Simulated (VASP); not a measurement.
ZrS2 under changes of volume

One of the cells (19.425 Å³/atom); the others are scaled copies at fixed shape and fractional positions:

```
Zr S
1.0
     4.30371    0.00000    0.00000
    -2.15186    3.72713    0.00000
     0.00000    0.00000    3.63290
Zr S
1 2
Cartesian
  2.1519 1.2424 1.8165
  0.0000 0.0000 1.8165
  0.0000 2.4848 0.0000
```

The cell was built by a generator and needn't be a form met in nature.

```yaml
Program: VASP 6.6.1
Functional: PBE
Potentials_or_basis: VASP PAW PBE potentials, release 64 (Zr_sv, S)
Cutoff: 520 eV
k_mesh: 7 × 7 × 7
Occupations: fermi-dirac, width 0.05 eV
Spin: no spin polarisation
```

```tsv
volume (Å³/atom)	energy over the lowest point (meV/atom)	pressure (GPa)	gap on the mesh (eV)
17.901	22.92	7.5	0.24
18.282	8.36	4.7	0.24
18.663	?	?	?
19.425	0.00	-2.1	0.21
19.805	7.15	-4.0	0.20
20.186	18.48	-5.6	0.19
```

Problem. What does the run at 18.663 Å³/atom give?

Solution. Energy over the lowest point 0.08 meV/atom; pressure 2.2 GPa; gap on the mesh 0.23 eV.

Worked out: A Birch-Murnaghan fit of order 3 (a polynomial in V^(-2/3)) to the other rows has its minimum at 19.04 Å³/atom with B0 = V·E''(V) = 108 GPa and B' = 4.1 at fixed shape and positions, which overstates the stiffness. It gives 0.08 meV/atom at 18.663 Å³/atom, against the run's 0.08, and -dE/dV = 2.2 GPa, against 2.2. A straight line through the other rows of the gap, of slope -0.439 eV per unit of ln V, gives 0.23 eV, against the run's 0.23.

Energies are extrapolated to zero smearing.

Caveats: an odd mesh through Γ misses points on the zone boundary, where band edges often lie. Spin-orbit coupling on Zr is left out.

Time and hardware: 6 timed runs behind this (PBE equation of state; inputs of 3 atoms) took 22 to 23 s of wall time each (median 23 s), on one MPI rank of Intel Xeon 6975P-C (Granite Rapids). Launch command: `mpirun -np 1 vasp_std > vasp.out`. The hosts were shared with other jobs.
